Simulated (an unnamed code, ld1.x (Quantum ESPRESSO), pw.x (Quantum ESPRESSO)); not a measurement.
# From atom to crystal: RRKJ potential for silicon (Si)

| Property | Result |
| --- | --- |
| Element | Si (Z = 14) |
| Generator | ld1.x (Quantum ESPRESSO) 7.5 |
| Type | norm-conserving RRKJ (Kleinman–Bylander form) |
| Functional | PBE |
| Relativity | scalar-relativistic |
| Frozen core | [Ne] |
| Valence charge | 4 |
| Reference configuration | 3s2 3p2 |
| Partial waves | 3s (bound): rc 1.55 bohr; 3p (bound): rc 2.25 bohr; 3d channel at -0.1 Ry: rc 2.05 bohr |
| Local potential | the d channel |
| Core correction | a·sin(br)/r model core, default radius (core density twice the valence density) |
| rho0 | 0.02 |

Atomic tests: cutoffs needed: 35 Ry and 55 Ry (the cutoffs (Ry, on a coarse ladder) from which the occupation-weighted sum of valence levels, in a spherical-Bessel basis at the reference potential, stays within 10 and 1 mRy of its value at 400 Ry); ghost test: no extra level below or beside the all-electron valence levels (s, p, d, f tested) (spherical-Bessel basis up to 400 Ry, 20 bohr box); largest excitation error: +128 meV (all-electron minus pseudo) for 3s1 3p0, out of 7 test configurations.

Crystal test: fcc Si in pw.x 7.5, no spin, 15³ k-points, Fermi–Dirac smearing 0.01 Ry, cutoffs 70/280 Ry. The reference is all-electron LAPW (unnamed code) with the same functional, mesh and smearing; V0 and B0 come from Birch–Murnaghan fits to the pressures at five volumes. Errors are pseudo minus all-electron; Δ is the rms difference of the E(V) curves that follow from these fits, minima aligned, over ±6 % about the mean V0. Mesh and smearing are coarse, so the numbers serve the comparison and aren't converged zero-temperature values; the lattice is a test structure that the element need not adopt.

```
V (Å³/atom)  P all-electron (GPa)  P pseudo (GPa)
     13.704                  5.12            4.37
     14.064                  2.56            1.88
     14.425                  0.32           -0.30
     14.786                 -1.65           -2.23
     15.146                 -3.38           -3.91
```

All-electron: a0 = 3.869 Å (V0 = 14.48 Å³/atom), B0 = 82.7 GPa.

Pseudopotential: mean pressure error (GPa): -0.63; a0 (Å): 3.859; a0 error (%): -0.25; B0 error (%): +0.5; Δ (meV/atom): 2.0.

At the middle volume, how do free energy and pressure move when the wave cutoff is lowered (ecutrho kept at four times it)?

| cutoff (Ry) | shift of F (meV/atom) | shift of P (GPa) |
| --- | --- | --- |
| 32 | +121.0 | -2.83 |
| 42 | +45.1 | -1.58 |
| 56 | +6.9 | -0.22 |

Input at the middle volume:

```
&control
  calculation='scf', prefix='x', pseudo_dir='./', outdir='./tmp', tstress=.true., disk_io='none'
/
&system
  ibrav=0, nat=1, ntyp=1, ecutwfc=70, ecutrho=280, nbnd=9,
  occupations='smearing', smearing='fd', degauss=0.01
/
&electrons
  conv_thr=1e-09, mixing_beta=0.4, electron_maxstep=70
/
ATOMIC_SPECIES
Si 1.0 Si.UPF
CELL_PARAMETERS angstrom
  0.00000000 1.93209559 1.93209559
  1.93209559 0.00000000 1.93209559
  1.93209559 1.93209559 0.00000000
ATOMIC_POSITIONS crystal
Si 0.0000 0.0000 0.0000
K_POINTS automatic
15 15 15 0 0 0
```

```bash
pw.x < Si.scf.in > Si.scf.out
```

Lines of the output:

```
Message from routine setup:
     using ibrav=0 with symmetry is DISCOURAGED, use correct ibrav instead
     lattice parameter (alat)  =       5.1635  a.u.
     unit-cell volume          =      97.3447 (a.u.)^3
     number of electrons       =         4.00
     number of Kohn-Sham states=            9
     kinetic-energy cutoff     =      70.0000  Ry
     charge density cutoff     =     280.0000  Ry
     scf convergence threshold =      1.0E-09
     Exchange-correlation= PBE
     number of k points=   120  Fermi-Dirac smearing, width (Ry)=  0.0100
     iteration #  1     ecut=    70.00 Ry     beta= 0.40
     total energy              =      -9.64240500 Ry
     estimated scf accuracy    <       0.00439605 Ry
     iteration #  2     ecut=    70.00 Ry     beta= 0.40
     total energy              =      -9.64188441 Ry
     estimated scf accuracy    <       0.00130737 Ry
     iteration #  3     ecut=    70.00 Ry     beta= 0.40
     total energy              =      -9.64196058 Ry
     estimated scf accuracy    <       0.00000434 Ry
     iteration #  4     ecut=    70.00 Ry     beta= 0.40
     total energy              =      -9.64196426 Ry
     estimated scf accuracy    <       0.00000004 Ry
     iteration #  5     ecut=    70.00 Ry     beta= 0.40
     total energy              =      -9.64196428 Ry
     estimated scf accuracy    <       0.00000003 Ry
     iteration #  6     ecut=    70.00 Ry     beta= 0.40
     total energy              =      -9.64196428 Ry
     estimated scf accuracy    <          3.1E-09 Ry
     iteration #  7     ecut=    70.00 Ry     beta= 0.40
     the Fermi energy is    10.7850 ev
!    total energy              =      -9.64196428 Ry
     estimated scf accuracy    <          1.5E-11 Ry
     smearing contrib. (-TS)   =      -0.00201792 Ry
     The total energy is F=E-TS. E is the sum of the following terms:
     one-electron contribution =       4.75102608 Ry
     hartree contribution      =       0.03055162 Ry
     xc contribution           =      -4.37562556 Ry
     ewald contribution        =     -10.04589850 Ry
     convergence has been achieved in   7 iterations
          total   stress  (Ry/bohr**3)                   (kbar)     P=       -3.04
     Message from routine punch:
     Nothing written, as per user request (disk_io='none')
```

The run at the middle volume (120 k-points, 7 iterations) took about 12 s on one core of a shared host (Neoverse-V1, 32 threads, 247 GiB, load 9).
